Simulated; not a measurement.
A plane-wave DFT run (scalar-relativistic PAW potentials unless the input names others): input and command.

```yaml
crystal:
  lattice:
    - [4.29087189, 0.0, 0.0]
    - [0.0, 4.29087189, 0.0]
    - [0.0, 0.0, 4.29087189]
  atoms:
    - { symbol: Li, position: [0.0, 0.5, 0.5] }
    - { symbol: Li, position: [0.5, 0.0, 0.5] }
    - { symbol: Li, position: [0.5, 0.5, 0.0] }
    - { symbol: Pb, position: [0.0, 0.0, 0.0] }
basis:
  ecutwfc: 420
kpoints:
  mp_grid: { grid: [12, 12, 12] }
hamiltonian:
  xc: pbe
scf:
  occupations: { method: gaussian, width: 0.1 }
  max_iter: 1
output:
  forces: true
  eigenvalues: true
  stress: true
```

```bash
dft run input.yaml --threads 1 --pin off --max-ram 2560MiB --backend cpu --events-out ev --progress --plain --runs-dir out
```

Abridged log:
```
Basis set: ecut = 420 eV, 1551 PW (Γ), exchange–correlation on 60×60×60 points (8 copies of the dense FFT grid, shifted against one another)
Bands: 16, of which v1, the nominal top of the filled ones, is band 12 counted from 1 (11 counted from 0)
Symmetry: 48 space group operations
k-points: 84 of 1728
SCF iter   1: F=—  HF=-12521.451281 eV  |F-HF|=—  |Δ(HF+E_count)|=         —  Δρ=1.50e-3  dr2=6.22e-3  ethr=1.77e-3  ⟨swp⟩=4.2  Hψ=14129  notcnv=0
```

Task: Find the fault.

Result: The fault is too few SCF iterations (scf.max_iter: not typed → 1, the first being the value of the sound run). Setting it back cures it. The log, from which this was withheld above, says: «Error: did not converge after 1 iterations: dr2 = 6.22e-3 (threshold 1.00e-7), under the density mixer `msr1`, which `scf.mixing.algorithm: auto` chose by the deck's other keys (type `scf.mixing.algorithm: msr1` to keep it); raise `scf.max_iter`, which need not help a stalled SCF, or adjust the mixing (`scf.mixing`) or, under a smearing, its width (`scf.occupations.width` …» The run stopped without converging. A reference run on usual settings, whose relaxation ended at this geometry, converged, and the end of its own relaxation has pressure -0.03 GPa, largest force 0.000 eV/Å, no gap on the mesh.

The run took 3.7 s on 1 thread of Arm Neoverse V1, with other jobs on the host, peak memory 0.34 GiB.